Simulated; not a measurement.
Two states of NiF2

```
CELL_PARAMETERS angstrom
4.77267 0.00000 0.00000
0.00000 4.77267 0.00000
0.00000 0.00000 3.13732
ATOMIC_POSITIONS crystal
Ni 0.00000 0.00000 0.00000
Ni 0.50000 0.50000 0.50000
F 0.30400 0.30400 0.00000
F 0.69600 0.69600 0.00000
F 0.80400 0.19600 0.50000
F 0.19600 0.80400 0.50000
```

Method: LDA, with U_eff = 4.31 eV on Ni d (all-electron-ortho-atomic projectors); PAW, plane waves to 420 eV, 5×5×8 Γ-centred mesh, fermi-dirac occupations (width 0.0663 eV), atoms fixed.

State A: Ni1 up, Ni2 down (collinear spin). State B: Ni1 up, Ni2 up (collinear spin).

Question: Compare the two self-consistent states.

Answer: State A is lower by 9.6 meV an atom at zero smearing.

```
state  free energy (meV/atom)  largest moment in a small sphere (μB)  net moment (μB/cell)  gap on mesh (eV)  pressure (GPa)  largest force (eV/Å)
    A                     0.0                                   1.71                  0.00              3.45           -13.5                  0.15
    B                     9.6                                   1.73                  4.00              2.98           -13.1                  0.18
```

Origin: a known structure type with other elements, at an estimated volume, so it need not be a known compound. Caveats: atoms or cell far from equilibrium; gaps of Fe, Co and Ni magnets come out low on these datasets; an odd or shifted mesh can miss the band edges, so this level's true gap may be smaller.

Time and hardware: of two timed runs behind this (inputs of 6 atoms), the shorter took 49 s of wall time and the longer 81 s, on one thread of Intel Xeon Platinum 8488C (Sapphire Rapids). Launch command: `dft run input.yaml --threads 1 --pin off --max-ram 2560MiB --backend cpu --events-out ev --progress --plain --runs-dir out`. The hosts were shared, so the times are rough. The program was a development build.
